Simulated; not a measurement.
A run on an ordered 8-atom cell of Ga2PN on the zincblende lattice (R3m) left the output below. The cell was relaxed beforehand with r2SCAN.

The cell:
```
CELL_PARAMETERS angstrom
1.76215 1.01738 11.58927
-1.76215 1.01738 11.58927
0.00000 -2.03476 11.58927
ATOMIC_POSITIONS crystal
N 0.00544 0.00544 0.00544
N 0.74379 0.74379 0.74379
P 0.49399 0.49399 0.49399
P 0.25481 0.25481 0.25481
Ga 0.68795 0.68795 0.68795
Ga 0.42659 0.42659 0.42659
Ga 0.18810 0.18810 0.18810
Ga 0.94932 0.94932 0.94932
```

Output, abridged:
```
scf.n_extra_bands = 6 over 36 filled bands (N_el = 72.0): the run solves 42 bands
Crystal: 8 atoms, lattice volume = 124.662 Å³
Basis set: ecut = 420 eV, 2433 PW (Γ), FFT grids on a1−a3, a2−a3, a3
Symmetry: 6 space group operations
Space group: R3m (ITA 160)
k-points: 32 of 216 (time reversal used)
Exchange kernel: α = 0.2500, screened, ω = 0.2079 Å⁻¹, Wigner–Seitz truncation, v(0) = 1046.1202 eV·Å³, q-mesh 6×6×6
preconditioner: auto → none  [σ=0.020 eV  ℏωp=28.2 eV]
hybrid outer 1: dexx = +4.176e-2 eV, tail = 1.19e-4 eV
hybrid outer 2: dexx = +3.289e-6 eV, tail = 6.55e-8 eV, Δε = 3.26e-3 eV, ΔF = 6.30e-3 eV/Å
Free energy (F): -17415.699895 eV
Internal energy: -17415.698668 eV  (E = F + TS)
E sigma→0 (E₀):  -17415.699281 eV
Entropy (-TS):   -0.001227 eV (-0.153 meV/atom)
Fermi energy:    8.960108 eV
--- Forces (eV/Å), atoms counted from 1 ---
  atom   1  N       0.00000      0.00000    -0.02071
  atom   2  N       0.00000      0.00000      0.00841
  atom   3  P       0.00000      0.00000    -0.05008
  atom   4  P       0.00000      0.00000    -0.04307
  atom   5  Ga      0.00000      0.00000      0.01657
  atom   6  Ga      0.00000      0.00000    -0.07090
  atom   7  Ga      0.00000      0.00000      0.03194
  atom   8  Ga      0.00000      0.00000      0.12773
--- Stress (GPa, compression-positive) ---
        0.239006       0.000000       0.000000
        0.000000       0.239006       0.000000
        0.000000       0.000000       0.629885
  P = ⅓ Tr σ = 0.3693 GPa (3.693 kbar)
--- Band table (eV; the first three rows and the last of 32) ---
  k-point 0: bands = […, 6.0494, 7.0810, 8.3419, 8.3419, 8.5062, 8.9469, 8.9469, 10.2774, 13.2980, 13.3474, …]
  k-point 1: bands = […, 5.8049, 6.1304, 6.6401, 7.0709, 7.6687, 8.3538, 9.9742, 11.3168, 12.8778, 13.4123, …]
  k-point 2: bands = […, 4.5768, 5.1335, 5.2994, 6.3462, 6.7393, 7.4549, 10.8196, 11.5247, 11.8436, 12.5478, …]
  k-point 31: bands = […, 6.0472, 6.0472, 8.3582, 8.3582, 8.9281, 8.9281, 9.4678, 9.9460, 13.0216, 13.3081, …]
```

Levels at the listed points, from bands.tsv (eV from the Fermi energy, bands near the gap, counted from 0):
```tsv
# k_distance	band_31	band_32	band_33	band_34	band_35	band_36	band_37	band_38	band_39
# fermi_ev = 8.960088
# [0, 0, 0] at k_distance = 0.000000
# [-0.5, -0.5, -0.5] at k_distance = 0.271078
# [-0.5, -0.1718042866, -0.8281957134] at k_distance = 1.441303
# [-0.1718042866, 0.1718042866, -0.5] at k_distance = 1.624786
# [0, 0, -0.5] at k_distance = 2.237377
# [0, 0.3359021433, -0.3359021433] at k_distance = 2.843059
# [-0.3359021433, 0, -0.6640978567] at k_distance = 3.024473
# [-0.5, 0, -0.5] at k_distance = 3.609586
# [-0.1, 0, -0.1] at k_distance = 4.445629
# levels_relative_to = fermi_ev
0.000	-1.879	-0.618	-0.618	-0.454	-0.013	-0.013	1.317	4.338	4.387
0.271	-2.913	-0.602	-0.602	-0.032	-0.032	0.508	0.986	4.062	4.348
1.441	-5.152	-4.108	-3.948	-3.574	-3.303	2.761	3.123	3.357	4.817
1.625	-5.152	-4.108	-3.948	-3.574	-3.303	2.761	3.123	3.357	4.817
2.237	-3.905	-3.742	-3.437	-2.581	-1.868	1.931	2.090	2.850	3.096
2.843	-5.140	-4.147	-3.922	-3.592	-3.275	2.745	3.202	3.278	4.812
3.024	-5.140	-4.147	-3.922	-3.592	-3.275	2.745	3.202	3.278	4.812
3.610	-4.228	-3.865	-2.675	-2.670	-1.799	1.383	2.021	2.657	3.261
4.446	-2.003	-1.604	-1.029	-0.898	-0.262	0.328	1.800	4.300	4.733
```
In order the rows are Γ, T, H₂, H₀, L, S₀, S₂, F, F–Γ (0.80).

**Question.** Write the input file that gave this output.

**Answer.**
```yaml
crystal:
  # lattice and atoms as above
kpoints:
  mp_grid: { grid: [6, 6, 6] }
  band_path:
    path:
      - [0.0, 0.0, 0.0]
      - [-0.5, -0.5, -0.5]
      - [-0.5, -0.1718042866, -0.8281957134]
      - [-0.1718042866, 0.1718042866, -0.5]
      - [0.0, 0.0, -0.5]
      - [0.0, 0.3359021433, -0.3359021433]
      - [-0.3359021433, 0.0, -0.6640978567]
      - [-0.5, 0.0, -0.5]
      - [-0.1, 0.0, -0.1]
    npoints: 1
hamiltonian:
  xc: hse06
scf:
  occupations: { method: fermi_dirac, width: 0.02 }
  n_extra_bands: 6
output:
  forces: true
  stress: true
  eigenvalues: true
```
The exchange loop shows exact exchange. A single point prints forces and stress when the output block asks for them. The lines shown narrow the functional down without fixing it; this is the one that was run. Not every key shows in the log; this is the file that was used, less any keys that only write grids.

HSE06 gives a gap of zero: filled and empty bands touch at Γ. (A hybrid can keep a metallic filling that it started from; no other start was tried.)

Run as `dft run input.yaml --threads 4 --pin off --max-ram 6451MiB --backend cpu --events-out ev --progress --plain --runs-dir out`. Wall time 8 min on 4 threads of Arm Neoverse V2, on a shared host, load about 1.3 per core; peak host memory 5.5 GiB.

The calculation is spin-unpolarised, and the structure need not be a phase that has been made.

The program warns that its thresholds are loose for a hybrid's stress.
